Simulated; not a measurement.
The elements of this relaxed trial crystal are hidden behind letters.

```
lattice vectors (Å)
   3.0148    0.0000    0.0000
   0.0000    3.0148    0.0000
   0.0000    0.0000    4.4558
fractional positions
X 0.0000 0.0000 0.5000
Z 0.0000 0.0000 0.0000
Q 0.5000 0.5000 0.2608
Q 0.5000 0.5000 0.7392
```

Theory: DFT PBE, scalar-relativistic, plane waves, PAW. Plane waves to 420 eV, a 16×16×10 mesh through Γ for the 4-atom cell and 0.10 eV Gaussian smearing; no spin polarisation.

| Quantity | Value |
| --- | --- |
| Space group | P4/mmm (No. 123) |
| Conventional cell | a = 3.015 Å, c = 4.456 Å |
| Volume per atom | 10.12 Å³ |
| Density | 5.34 g/cm³ |
| Energy over the elements | −1.67 eV/atom |
| Gap on the 16×16×10 mesh of the 4-atom cell | 0 eV (a metal) |

Energies are uncorrected and count from the elements' standard states at the same level.

Question: X is a d-block element of period 5, Z is an s-block element of period 1 and Q is a p-block element of period 2. Which elements are they?

Answer: X = Zr, Z = H, Q = F, so the formula is ZrHF2. Density times volume gives a mean mass of 5.34 × 10.12/1.6605 = 32.5 u per atom, and this set has 32.6 u. Zr is surrounded by 2 H at 2.23 Å, 8 F at 2.38 Å and 4 Zr at 3.01 Å; H is surrounded by 2 Zr at 2.23 Å and 8 F at 2.43 Å; F is surrounded by 1 F at 2.13 Å, 1 F at 2.32 Å, 4 Zr at 2.38 Å and 4 H at 2.43 Å. Other sets within the hints have nearly the same mass, so mass alone doesn't settle it; this one was computed.

An odd number of electrons in the primitive cell allows no gap without spin; a larger cell or a magnetic state could open one. Symmetry constrained the relaxation, so the result can be a saddle point. Another cell of ZrHF2 relaxed alike, in P4/mmm, lies 186 meV/atom lower, so this cell isn't the stable form at this level.

Wall times with 4 atoms in the input, where recorded: PBE single point (2 runs), 3.1 to 14 s each; PBE cell relaxation (3 runs), 45 s to 2.1 min each. They ran on one thread of Intel Xeon at 2.5 GHz (Skylake/Cascade Lake). Launch command: `dft run input.yaml --threads 1 --pin off --max-ram 2560MiB --backend cpu --events-out ev --progress --plain --runs-dir out`. The times give a sense of scale, and aren't a controlled comparison. The hosts were shared, so the times are rough. The program was a development build.
